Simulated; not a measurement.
The elements of this relaxed trial crystal are hidden behind letters.

```
lattice vectors (Å)
   4.5375    0.0000    0.0000
  -2.2688    3.9296    0.0000
   0.0000    0.0000   14.9108
fractional positions
X 0.6667 0.3333 0.0049
X 0.6667 0.3333 0.4954
X 0.0000 0.0000 0.7503
Z 0.0000 0.0000 0.2504
Q 0.6667 0.3333 0.1948
Q 0.6667 0.3333 0.6845
Q 0.0000 0.0000 0.4305
Q 0.0000 0.0000 0.9392
```

The calculation used DFT PBE, scalar-relativistic, plane waves, PAW. The final run on the 8-atom cell used 420 eV, a Γ-centred 6×6×2 mesh, 0.02 eV smearing and no spin polarisation.

```
Space group                              : P3m1 (No. 156)
Conventional cell                        : a = 4.538 Å, c = 14.911 Å
Volume per atom                          : 33.23 Å³
Density                                  : 4.05 g/cm³
Formation energy                         : −0.765 eV/atom
Gap on the 6×6×2 mesh of the 8-atom cell : 1.48 eV
```

Energies are uncorrected and count from the elements' standard states at the same level.

Q: X is an s-block element of period 3, Z is a d-block element of period 4 and Q is a p-block element of period 5. Which elements are they?

A: X = Mg, Z = Zn, Q = Te, so the formula is Mg3ZnTe4. Density times volume gives a mean mass of 4.05 × 33.23/1.6605 = 81.0 u per atom, and this set has 81.1 u. Among the elements that the hints allow, noble gases aside, only these give it. Around Mg on its first site lie 4 Te at 2.80–2.83 Å; Zn has 4 Te at 2.69–2.75 Å; Te on its first site is surrounded by 3 Zn at 2.75 Å and 1 Mg at 2.83 Å; 5 more sites not described.

Spin–orbit coupling, which can matter for Te, is left out. Kohn–Sham gaps at this level usually fall short of measured ones. The missing spin–orbit coupling can work the other way here. A later test with randomly moved atoms came back to the same energy, though modes that don't fit the test's cell weren't probed.

Wall-clock times with 8 atoms in the input, where recorded: PBE single point, 5.1 s; PBE cell relaxation, 12 s. They ran on 4 threads of Arm Neoverse V2. Launch command: `dft run input.yaml --threads 4 --pin off --max-ram 8192MiB --backend cpu --events-out ev --progress --plain --runs-dir out`. This isn't a like-for-like benchmark. The hosts were shared, so the times are rough. The program was a development build.
